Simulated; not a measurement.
Structure search for IrRh2

All numbers below come from DFT PBE, scalar-relativistic, plane waves, PAW. Settings: cutoff 420 eV, Γ-centred meshes spaced at most about 0.3 Å⁻¹, and about 0.25 Å⁻¹ or finer for metals (2π included), Gaussian smearing. No spin polarisation.

Energies over the elements count from the elements' standard structures at the same level, with no fitted energy shifts.

All energies are static (0 K, no zero-point motion). Only the structures computed here compete, so a lower one can exist. For metals, differences of a few meV/atom aren't resolved. These runs have no spin–orbit coupling, which can matter for Ir.

Invented guesses were relaxed alike, and ends that match in structure were merged. ΔE counts from the first row. Coordination counts all near atoms (those within 1.25 times the shortest distance at each site). The ends were matched against large subsets of the Crystallography Open Database and the Materials Project, so a missing match doesn't prove that a structure is unreported.

```
#                    reached from  type and space group  atoms  Å³/atom  coordination  ΔE (meV/atom)  gap on mesh (eV)  in databases                                                checks
1  Ir and Rh ordered on fcc sites       P-3m1 (No. 164)      3     14.2  Ir 12, Rh 12              0              0.00      no match  no imaginary mode at Γ (other wave vectors untested)
2  Ir and Rh ordered on hcp sites    P6_3/mmc (No. 194)      6     14.2  Ir 12, Rh 12             44              0.00      no match                                                     -
3  Ir and Rh ordered on hcp sites       P-6m2 (No. 187)      6     14.2  Ir 12, Rh 12             46              0.00      no match                                                     -
4  Ir and Rh ordered on hcp sites       P-3m1 (No. 164)      6     14.3  Ir 12, Rh 12             56              0.00      no match                                                     -
5              AlB2 type (P6/mmm)      P6/mmm (No. 191)      3     14.5  Ir 14, Rh 11            255              0.00      no match                                                     -
```

The lowest: Space group P-3m1 (No. 164), trigonal, a = 2.717 Å, c = 6.658 Å. Ir has 6 Rh at 2.71 Å and 6 Ir at 2.72 Å; around Rh lie 3 Ir at 2.71 Å and 9 Rh at 2.72–2.73 Å. Its energy over the elements is −0.02 eV/atom. The formation energy is too near zero to say whether this cell lies below the elements. An observed structure of this formula, if there is one, may be missing.

```
Ir Rh
1.0
     2.71726    0.00000    0.00000
    -1.35863    2.35322    0.00000
     0.00000    0.00000    6.65794
Ir Rh
1 2
Direct
  0.00000 0.00000 0.50000
  0.66667 0.33333 0.83233
  0.33333 0.66667 0.16767
```

The second: Space group P6_3/mmc (No. 194), hexagonal, a = 2.732 Å, c = 13.224 Å. Ir has 6 Rh at 2.70 Å and 6 Ir at 2.73 Å; Rh has 3 Ir at 2.70 Å and 9 Rh at 2.73 Å. Counting all near atoms, the first and the second both have Ir 12, Rh 12. Cells relaxed within their symmetry can be saddle points. Some candidate types were left out of the draw beforehand, so a known form may be missing.
